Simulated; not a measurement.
Below is a relaxed structure of TiSe. The cell was found from a structure generator's guess, not taken from experiment.

The calculation used an electronic-structure code, DFT PBE, scalar-relativistic, plane waves, PAW. Cutoff 420 eV, Γ-centred mesh, Gaussian smearing, no spin polarisation.

```
Ti Se
1.0
     3.20360    0.00000    0.00000
     0.00000    3.20360    0.00000
     0.00000    0.00000    3.20360
Ti Se
1 1
Direct
  0.00000 0.00000 0.00000
  0.50000 0.50000 0.50000
```

The zero of energy is the elements' standard structures at the same level; no fitted shifts are applied.

**Question.** What space group does it have?

**Answer.** Pm-3m (No. 221), the caesium chloride type. Conventional cell: a = 3.204 Å. Ti is surrounded by 8 Se at 2.77 Å and 6 Ti at 3.20 Å; Se has 8 Ti at 2.77 Å and 6 Se at 3.20 Å.

**Question.** What is its formation energy per atom?

**Answer.** −0.85 eV/atom. Whether it is stable depends on the other phases of the system, which aren't compared here.

**Question.** Is it a metal?

**Answer.** Yes, bands cross the Fermi level on the 18×18×18 mesh.

The last run used an 18×18×18 mesh for its 2-atom cell and Gaussian smearing of 0.10 eV. The reference form of Se is held partly by dispersion forces, which this level lacks. A structure relaxed within its symmetry needn't be a true minimum.

Wall-clock times with 2 atoms in the input, where recorded: PBE single point, 4.2 s; PBE cell relaxation (2 runs), 13 to 30 s each. They ran on one thread of Arm Neoverse V1. The times give a sense of scale, and aren't a controlled comparison. The hosts were shared, so the times are rough. The program was a development build.
